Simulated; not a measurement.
La started on an Al site in wurtzite AlN, 96 atoms, charge +1

These are results of an electronic-structure code, DFT, PBEsol, PAW, plane waves, not measurements.

Command (of this form; memory limits and the device number are left out):

```sh
dft run in.yaml --threads 7 --pin off --runs-dir r --events-out ev --progress --plain
```

The input less its lattice and atoms (starting moments on atoms near the defect: 1 μB in all):

```yaml
crystal:
  symmetry: { detect: false }
kpoints:
  mp_grid: { grid: [1, 1, 1], shift: [0.25, 0.25, 0.25] }
hamiltonian:
  xc: pbesol
total_charge: 1
magnetization:
  spin_polarized: true
scf:
  occupations: { method: fermi_dirac, width: 0.01 }
relax:
  f_tol: 0.03
  max_steps: 80
  escape_saddle: false
  adjacent_minimum: "off"
output:
  forces: true
  eigenvalues: true
  populations: true
  charged_corrections: { epsilon: 8.5 }
```

Start:

```
Al N La
1.0
     9.34145    0.00000    0.00000
     0.00000   10.78657    0.00000
     0.00000    0.00000    9.96706
Al N La
47 48 1
Cartesian
  1.5730 0.9095 2.4697
  1.5378 0.8998 7.4420
  9.2914 3.5824 2.4599
  9.3363 3.5988 7.5029
  4.6902 0.8839 2.4578
  4.6725 0.9141 7.4700
  3.1405 3.5682 2.4977
  3.1200 3.5952 7.4776
  1.5508 6.2966 2.4554
  1.5603 6.3030 7.4379
  9.3394 8.9674 2.4580
  0.0043 8.9784 7.4712
  7.7789 0.8816 2.4520
  7.8203 0.8995 7.4502
  6.2126 3.6121 2.5015
  6.2331 3.6073 7.4491
  4.6889 6.2917 2.4657
  4.6670 6.2979 7.4912
  3.1143 8.9856 2.4743
  3.1617 9.0071 7.4519
  7.7774 6.2815 2.4801
  7.8356 6.2901 7.4472
  6.2180 8.9684 2.5340
  6.2277 9.0165 7.4938
  0.0294 1.8032 4.9720
  9.3357 1.7829 9.9548
  3.1037 1.7874 4.9912
  3.0860 1.7962 9.9039
  1.5730 4.4770 4.9500
  1.5282 4.5236 0.0047
  9.3378 7.2128 4.9336
  0.0144 7.1997 9.9424
  6.1960 1.8089 4.9856
  6.2181 1.7938 9.9394
  4.6196 4.4970 0.0089
  3.1212 7.2041 4.9858
  3.1253 7.1808 9.9564
  1.5652 9.8808 4.9813
  1.5815 9.8943 9.9539
  7.7748 4.5023 4.9887
  7.8289 4.5145 9.9516
  6.1991 7.2048 4.9678
  6.1731 7.1785 9.8924
  4.6466 9.8906 4.9603
  4.6750 9.9085 9.9566
  7.7498 9.8966 4.9868
  7.7637 9.9131 0.0140
  9.3342 1.8331 1.8891
  9.3073 1.8304 6.8585
  3.1226 1.7774 1.8848
  3.0923 1.8047 6.8561
  1.5364 4.5144 1.8786
  1.5664 4.5225 6.8464
  9.3384 7.1775 1.8927
  0.0176 7.1975 6.8781
  6.2545 1.7828 1.8916
  6.2403 1.8185 6.8634
  4.7108 4.4886 1.8508
  4.6745 4.4606 6.8919
  3.1175 7.1635 1.9211
  3.1185 7.1496 6.8627
  1.5452 9.8643 1.8970
  1.5487 9.8946 6.8458
  7.7976 4.5001 1.8840
  7.7899 4.4998 6.8354
  6.2151 7.1757 1.8941
  6.2313 7.1745 6.8501
  4.6771 9.8802 1.8836
  4.6665 9.8527 6.8576
  7.7799 9.8827 1.9153
  7.7774 9.8796 6.8678
  1.5478 0.9090 4.3874
  1.5653 0.8829 9.3743
  9.3259 3.5686 4.3784
  9.3324 3.5766 9.3603
  4.6651 0.9137 4.4157
  4.6761 0.8670 9.3443
  3.0917 3.5899 4.3774
  3.1060 3.6002 9.4053
  1.5695 6.2738 4.3526
  1.5620 6.3013 9.3787
  9.3311 8.9866 4.3792
  9.3393 8.9903 9.3472
  7.8045 0.9145 4.3593
  7.7777 0.8993 9.3355
  6.2391 3.5997 4.3648
  6.2106 3.6163 9.3689
  4.6544 6.2876 4.3828
  4.6618 6.2489 9.3820
  3.1118 9.0012 4.3634
  3.1051 8.9827 9.3529
  7.7709 6.2841 4.3726
  7.7833 6.2795 9.3332
  6.2502 9.0080 4.3690
  6.2296 8.9945 9.3719
  4.6587 4.4810 4.9699
```

Steps:

```csv
step,energy less the first (eV),largest force component (eV/Å)
start,0.000,9.071
1,-5.661,3.045
2,-7.363,0.536
3,-7.460,0.192
4,-7.470,0.068
5,-7.472,0.116
6,-7.473,0.063
7,-7.474,0.021
```

End:

```xyz
96
Lattice="9.3414 0.0000 0.0000 0.0000 10.7866 0.0000 0.0000 0.0000 9.9671" Properties=species:S:1:pos:R:3 pbc="T T T"
Al    1.5359    0.8750    2.4634
Al    1.5471    0.8918    7.4555
Al    9.3256    3.5952    2.4670
Al    0.0042    3.5882    7.4561
Al    4.6707    0.8890    2.4712
Al    4.6815    0.9031    7.4504
Al    3.0235    3.5356    2.3138
Al    3.0908    3.5748    7.5832
Al    1.5591    6.2954    2.4703
Al    1.5746    6.3006    7.4542
Al    0.0020    8.9804    2.4646
Al    0.0064    8.9807    7.4636
Al    7.7940    0.8861    2.4713
Al    7.7961    0.8956    7.4591
Al    6.2780    3.5650    2.4050
Al    6.2714    3.5811    7.5636
Al    4.6845    6.3705    2.3975
Al    4.6920    6.3455    7.5709
Al    3.1076    9.0081    2.4702
Al    3.1248    9.0027    7.4596
Al    7.7950    6.2977    2.4764
Al    7.7950    6.2994    7.4598
Al    6.2449    9.0070    2.4763
Al    6.2379    9.0072    7.4592
Al    9.3275    1.7850    4.9594
Al    0.0016    1.7995    9.9443
Al    3.0305    1.6664    4.9686
Al    3.1114    1.7461    9.9424
Al    1.4383    4.4912    4.9780
Al    1.5248    4.5154    9.9437
Al    0.0115    7.1780    4.9670
Al    0.0075    7.1924    9.9509
Al    6.2797    1.7418    4.9675
Al    6.2375    1.7664    9.9595
Al    4.6809    4.5026    9.9563
Al    3.1050    7.2876    4.9700
Al    3.0990    7.2176    9.9626
Al    1.5240    9.8595    4.9741
Al    1.5535    9.8838    9.9411
Al    7.8040    4.4989    4.9803
Al    7.8093    4.5096    9.9562
Al    6.2738    7.2828    4.9730
Al    6.2642    7.2206    9.9604
Al    4.6820    9.9028    4.9604
Al    4.6789    9.8861    9.9497
Al    7.8191    9.8833    4.9721
Al    7.7977    9.8891    9.9446
N     9.3397    1.8040    1.8799
N     0.0041    1.8009    6.8583
N     3.1051    1.7310    1.8515
N     3.1149    1.8168    6.8650
N     1.5094    4.5183    1.8531
N     1.5877    4.4878    6.8682
N     0.0080    7.1865    1.8880
N     0.0153    7.1831    6.8620
N     6.2288    1.7630    1.8795
N     6.2368    1.8144    6.8719
N     4.6483    4.4911    1.9780
N     4.6898    4.5112    7.2122
N     3.0903    7.2143    1.8828
N     3.1419    7.1913    6.8715
N     1.5485    9.8790    1.8700
N     1.5601    9.8821    6.8701
N     7.7991    4.5161    1.8700
N     7.7849    4.4956    6.8807
N     6.2701    7.2176    1.8753
N     6.2335    7.1996    6.8779
N     4.6767    9.8814    1.8882
N     4.6783    9.8972    6.8592
N     7.7994    9.8874    1.8749
N     7.8008    9.8877    6.8705
N     1.4924    0.8306    4.3647
N     1.5481    0.8917    9.3453
N     9.3035    3.5796    4.3688
N     0.0014    3.5944    9.3436
N     4.6628    0.9310    4.3834
N     4.6783    0.8944    9.3450
N     2.7048    3.3464    4.1873
N     3.0935    3.5777    9.4638
N     1.5968    6.2730    4.3875
N     1.5659    6.2995    9.3474
N     0.0008    8.9511    4.3696
N     0.0043    8.9807    9.3574
N     7.8097    0.8619    4.3698
N     7.7949    0.8966    9.3536
N     6.4356    3.4754    4.2835
N     6.2550    3.5793    9.4531
N     4.6997    6.5931    4.2787
N     4.6803    6.3314    9.4598
N     3.0991    9.0507    4.3729
N     3.1185    9.0002    9.3551
N     7.7832    6.2914    4.3880
N     7.7950    6.2968    9.3537
N     6.2580    9.0539    4.3764
N     6.2370    9.0031    9.3544
La    4.5017    4.4477    4.9118
```

Self-consistency was reached.

Time: 4.6 min of wall time on 7 threads of a Neoverse-V2 processor, on a host shared with other runs; peak host memory 3.3 GiB.

Problem. How much energy did the relaxation gain, and which atom moved most?

Solution. 7.47 eV in 7 steps, from a start with small random displacements; atom 78 (N) moved 0.50 Å, the median atom 0.04 Å (drift of the whole cell removed).

The moment started at 1 μB and ended at 1.0 μB; no other spin state is shown. The one k point has no symmetry partners, which can distort the end along one axis.
